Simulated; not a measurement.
In MnAl (CsCl type) the Mn atom of the primitive cell, with all its periodic images, is moved by 0.06 Å along [111].

```
Mn Al
1.0
     2.94000    0.00000    0.00000
     0.00000    2.94000    0.00000
     0.00000    0.00000    2.94000
Mn Al
1 1
Cartesian
  0.0346 0.0346 0.0346
  1.4700 1.4700 1.4700
```

The calculation used HSE06, plane waves, all-electron PAW datasets generated for the crystal, point nucleus in a development build.

Cutoff 310 eV; exchange singularity: regularized; k-mesh 4×4×4 Γ-centred; Fermi–Dirac smearing of 0.1 eV; no spin polarisation.

Question: What force results?

Answer: The force on it along the displacement is -0.3294 eV/Å, a force constant of 5.49 eV/Å². The cell stands under a pressure of -11.8 GPa, which shifts the constant from its value at the relaxed volume.

```csv
atom,Fx (eV/Å),Fy (eV/Å),Fz (eV/Å)
Mn1,-0.1902,-0.1902,-0.1902
Al2,0.1902,0.1902,0.1902
```

The k-mesh is coarse, so these values belong to this mesh and can lie far from the converged ones. This cubic structure is a model: it isn't the usual form of the substance at ambient conditions, and such phases are metastable or hypothetical. Spin polarisation is left out, and a magnetic state may lie lower.
